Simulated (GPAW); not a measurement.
A run of GPAW 26.7.0 is set up as follows.

File run.py:

```python
from ase.dft.bandgap import bandgap
from ase.io import read, write
from ase.units import GPa
from gpaw import GPAW, PW

atoms = read('NdN.xyz')
atoms.set_initial_magnetic_moments([3.0, 0.0])

calc = GPAW(mode=PW(800),
            xc='PBE',
            kpts={'size': (7, 7, 7), 'gamma': True},
            occupations={'name': 'fermi-dirac', 'width': 0.05},
            nbands=22,
            convergence={'density': 1e-05, 'energy': 1e-05},
            maxiter=150,
            txt='gpaw.txt')
atoms.calc = calc
energy = atoms.get_potential_energy()
forces = atoms.get_forces()
stress = atoms.get_stress()
calc.write('gs.gpw')
write('result.traj', atoms)
print(f'Energy: {energy:.6f} eV')
print('Forces (eV/A):')
print(forces.round(4))
print('Stress (GPa):', (stress / GPa).round(3))
print('Moments:', calc.get_magnetic_moments().round(3))
print('Fermi level:', round(calc.get_fermi_level(), 4), 'eV')
print(f'Gap: {bandgap(calc)[0]:.4f} eV, direct: {bandgap(calc, direct=True)[0]:.4f} eV')

path = atoms.cell.bandpath('GXWKGLUWLK,UX', npoints=60, eps=1e-4)
bs_calc = calc.fixed_density(kpts=path, symmetry='off', nbands=33,
                             convergence={'bands': 'CBM+6.0', 'eigenstates': 1e-6}, txt='bands.txt')
bs = bs_calc.band_structure()
bs.write('bs.json')
print(f'Gap on the path: {bandgap(bs_calc)[0]:.4f} eV')
```

Contents of NdN.xyz:

```xyz
2
Lattice="0.0000000000 2.5660021500 2.5660021500 2.5660021500 0.0000000000 2.5660021500 2.5660021500 2.5660021500 0.0000000000" Properties=species:S:1:pos:R:3 pbc="T T T"
Nd     2.5660021500      2.5660021500      2.5660021500
N      0.0000000000      0.0000000000      0.0000000000
```

Potentials or basis: GPAW PAW data sets (gpaw-data 1.2.1), pw.

Run with:

```console
$ OMP_NUM_THREADS=1 python run.py
```

Q: Estimate the band gap along the path.

A: None (metal or under the smearing width).

Q: What does it give for the site moments?

A: Nd +2.93; N -0.11 μB.

Q: What does it give for the net moment?

A: 3.00 μB per cell.

Levels at the corners of the path, in eV from the Fermi level:
Spin up:
| point | band 8 | band 9 | band 10 | band 11 | band 12 | band 13 | band 14 | band 15 |
| --- | --- | --- | --- | --- | --- | --- | --- | --- |
| Γ | -1.47 | -0.38 | 0.16 | 0.16 | 0.16 | 1.38 | 1.38 | 1.38 |
| X | -0.89 | -0.56 | -0.09 | -0.02 | 0.01 | 0.02 | 0.02 | 1.04 |
| W | -1.30 | -0.12 | -0.12 | -0.01 | -0.01 | 0.01 | 0.10 | 0.28 |
| K | -1.16 | -0.19 | -0.09 | -0.06 | 0.03 | 0.04 | 0.04 | 0.42 |
| Γ | -1.47 | -0.38 | 0.16 | 0.16 | 0.16 | 1.38 | 1.38 | 1.38 |
| L | -2.56 | -0.20 | -0.12 | -0.12 | 0.09 | 0.09 | 0.10 | 0.17 |
| U | -1.16 | -0.19 | -0.09 | -0.06 | 0.03 | 0.04 | 0.04 | 0.42 |
| W | -1.30 | -0.12 | -0.12 | -0.01 | -0.01 | 0.01 | 0.10 | 0.28 |
| L | -2.56 | -0.20 | -0.12 | -0.12 | 0.09 | 0.09 | 0.10 | 0.17 |
| K | -1.16 | -0.19 | -0.09 | -0.06 | 0.03 | 0.04 | 0.04 | 0.42 |
| U | -1.16 | -0.19 | -0.09 | -0.06 | 0.03 | 0.04 | 0.04 | 0.42 |
| X | -0.89 | -0.56 | -0.09 | -0.02 | 0.01 | 0.02 | 0.02 | 1.04 |
Spin down:
```csv
point,band 5,band 6,band 7,band 8,band 9,band 10,band 11,band 12
Γ,-12.91,-1.17,-1.17,-1.17,1.83,2.33,2.33,2.33
X,-12.92,-0.95,-0.95,-0.88,0.13,1.92,2.01,2.06
W,-12.13,-2.54,-1.20,-1.20,1.68,1.68,2.03,2.03
K,-12.21,-2.15,-1.72,-1.11,1.34,1.87,2.00,2.05
Γ,-12.91,-1.17,-1.17,-1.17,1.83,2.33,2.33,2.33
L,-11.01,-3.78,-2.66,-2.66,1.80,1.92,1.92,2.10
U,-12.21,-2.15,-1.72,-1.11,1.34,1.87,2.00,2.05
W,-12.13,-2.54,-1.20,-1.20,1.68,1.68,2.03,2.03
L,-11.01,-3.78,-2.66,-2.66,1.80,1.92,1.92,2.10
K,-12.21,-2.15,-1.72,-1.11,1.34,1.87,2.00,2.05
U,-12.21,-2.15,-1.72,-1.11,1.34,1.87,2.00,2.05
X,-12.92,-0.95,-0.95,-0.88,0.13,1.92,2.01,2.06
```

Caveat: one-centre terms of the f shell are cut off; the magnetic or orbital state may not be the lowest; spin-orbit coupling is left out, which moves the levels of the heavy elements; without U or exact exchange the f levels are misplaced, which can close gaps and shift moments and volumes. The state reached can hang on the start; a lower one may exist.

Timing: the PBE band structure behind this (2 atoms in its input) took 94 s of wall time on one thread of Arm Neoverse V2. The host was shared with other jobs, which can slow a run.
